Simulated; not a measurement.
The elements of this relaxed trial crystal are hidden behind letters.

```
lattice vectors (Å)
   6.2862    0.0000    0.0000
  -3.1431    5.4440    0.0000
   0.0000    0.0000    6.0841
fractional positions
X 0.3333 0.6667 0.0000
X 0.0000 0.0000 0.0000
X 0.6667 0.3333 0.0000
X 0.3333 0.6667 0.5000
X 0.6667 0.3333 0.5000
Z 0.0000 0.0000 0.5000
Q 0.3264 0.0000 0.2566
Q 0.0000 0.3264 0.2566
Q 0.6736 0.6736 0.2566
Q 0.6736 0.0000 0.7434
Q 0.3264 0.3264 0.7434
Q 0.0000 0.6736 0.7434
```

Method: DFT PBE, scalar-relativistic, plane waves, PAW. The final run on the 12-atom cell used 420 eV, a Γ-centred 6×6×6 mesh, 0.02 eV smearing and collinear spin.

* Space group: P-31m (No. 162)
* Conventional cell: a = 6.286 Å, c = 6.084 Å
* Volume per atom: 17.35 Å³
* Density: 2.97 g/cm³
* Formation energy: −1.168 eV/atom
* Gap on the 6×6×6 mesh of the 12-atom cell: 0.60 eV
* Net moment per atom: 0.17 μB

Energies are uncorrected and count from the elements' standard states at the same level.

Problem. X is an s-block element of period 3, Z is a d-block element of period 4 and Q is a p-block element of period 3. Which elements are they?

Solution. X = Mg, Z = Ni, Q = S, so the formula is Mg5NiS6. Density times volume gives a mean mass of 2.97 × 17.35/1.6605 = 31.0 u per atom, and this set has 31.0 u. Around Mg on a site of symmetry 32 lie 6 S at 2.63 Å and 2 Mg at 3.04 Å; Ni has 6 S at 2.53 Å and 2 Mg at 3.04 Å; around S lie 1 Ni at 2.53 Å and 5 Mg at 2.58–2.63 Å; 2 more sites not described. Other sets within the hints have nearly the same mass, so mass alone doesn't settle it; this one was computed.

Kohn–Sham gaps at this level usually fall short of measured ones. No Hubbard U is applied to the 3d shell of Ni. Another magnetic order may lie lower. A later test with randomly moved atoms came back to the same energy, though modes that don't fit the test's cell weren't probed. Another cell of Mg5NiS6 relaxed alike but without spin, in P4/mmm, lies 22 meV/atom lower, so this cell isn't the stable form at this level.

Wall-clock times with 12 atoms in the input, where recorded: PBE single point, 27 s; PBE cell relaxation (4 runs), 2 to 3.6 min each. They ran on one thread of Arm Neoverse V2. Launch command: `dft run input.yaml --threads 1 --pin off --max-ram 2560MiB --backend cpu --events-out ev --progress --plain --runs-dir out`. This isn't a like-for-like benchmark. The hosts were shared with other jobs. The program was a development build.
